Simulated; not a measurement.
## 4 guesses for LiTiO2 and where they end

Level of theory: DFT PBE, scalar-relativistic, plane waves, PAW. Settings: cutoff 420 eV, Γ-centred meshes spaced at most about 0.3 Å⁻¹, and about 0.25 Å⁻¹ or finer for metals (2π included), Gaussian smearing. Collinear spin in cells that started with moments and kept them past the coarse steps, no spin elsewhere.

Each guess was relaxed in cell and atoms at zero pressure, within the symmetry of its start. All energies are static (0 K, no zero-point motion). Coordination counts O atoms around Li and Ti (those within 1.25 times the shortest such distance or 1.15 times the sum of covalent radii).

```tsv
guess	made from	start group	V start (Å³/atom)	end group	V end (Å³/atom)	coordination at the end	gap on mesh (eV)	largest moment (μB)	E over the lowest end (meV/atom)
1	TaPbSe2 type	P-6m2	10.0	?	?	?	?	?	?
2	random cell	P6/mmm	11.5	P6/mmm	19.4	Li 2, Ti 2	0	-	1233
3	random cell	P-3m1	10.7	P-3m1	9.4	Li 6, Ti 6	0	-	92
4	NaLuO2 type	I4_1/amd	9.1	I4_1/amd	8.8	Li 6, Ti 6	0	-	0
```

Guess 1 as it starts:

```cif
data_structure
_symmetry_space_group_name_H-M 'P-6m2'
_symmetry_Int_Tables_number 187
_cell_length_a 2.5732
_cell_length_b 2.5732
_cell_length_c 6.9940
_cell_angle_alpha 90.000
_cell_angle_beta 90.000
_cell_angle_gamma 120.000
_cell_volume 40.10
loop_
_atom_site_label
_atom_site_type_symbol
_atom_site_symmetry_multiplicity
_atom_site_Wyckoff_symbol
_atom_site_fract_x
_atom_site_fract_y
_atom_site_fract_z
_atom_site_occupancy
Li1 Li 1 e 0.66667 0.33333 0.00000 1
Ti1 Ti 1 b 0.00000 0.00000 0.50000 1
O1 O 2 i 0.66667 0.33333 0.31000 1
```

Problem. Predict the end of this guess and its energy over the lowest end.

Solution. It ends in space group P-6m2 (No. 187), with a = 2.934 Å, c = 5.902 Å, 11.0 Å³/atom and no gap, with moments up to 0.5 μB. It lies 252 meV/atom over the lowest end, above guess 3 and below guess 2. Counting O atoms around Li and Ti, this end has Li 2, Ti 6 and the lowest (guess 4) has Li 6, Ti 6.

```cif
data_structure
_symmetry_space_group_name_H-M 'P 1'
_symmetry_Int_Tables_number 1
_cell_length_a 2.9337
_cell_length_b 2.9337
_cell_length_c 5.9016
_cell_angle_alpha 90.000
_cell_angle_beta 90.000
_cell_angle_gamma 120.000
_cell_volume 43.99
loop_
_atom_site_label
_atom_site_type_symbol
_atom_site_fract_x
_atom_site_fract_y
_atom_site_fract_z
_atom_site_occupancy
Li1 Li 0.66667 0.33333 0.00000 1
Ti1 Ti 0.00000 0.00000 0.50000 1
O1 O 0.66667 0.33333 0.29763 1
O2 O 0.66667 0.33333 0.70237 1
```

Formation energies are uncorrected and refer to the elements' standard structures at the same level (O₂ as a molecule).

Problem. Is the lowest end bound against the elements?

Solution. Yes: its formation energy is −2.63 eV/atom. Whether it is stable depends on the other phases of the system, which aren't compared here.

In such compounds of Ti a zero gap at this level may well be an artefact, since no Hubbard U is applied. In P-3m1, P6/mmm an odd number of electrons in the primitive cell allows no gap without spin; a larger cell or a magnetic state could open one. Another magnetic order may lie lower. Cells relaxed within their symmetry can be saddle points. A lower structure may well exist outside this small set. Some candidate types were left out of the draw beforehand, so a known form may be missing.

Time and hardware: 4 of the runs behind this (PBE cell relaxation; inputs of 4 to 8 atoms) took 62 s to 1.9 min of wall time each, on one thread of AMD EPYC 7R32 (Zen 2). Launch command: `dft run input.yaml --threads 1 --pin off --max-ram 2560MiB --backend cpu --events-out ev --progress --plain --runs-dir out`. The hosts were shared, so the times are rough. The program was a development build.
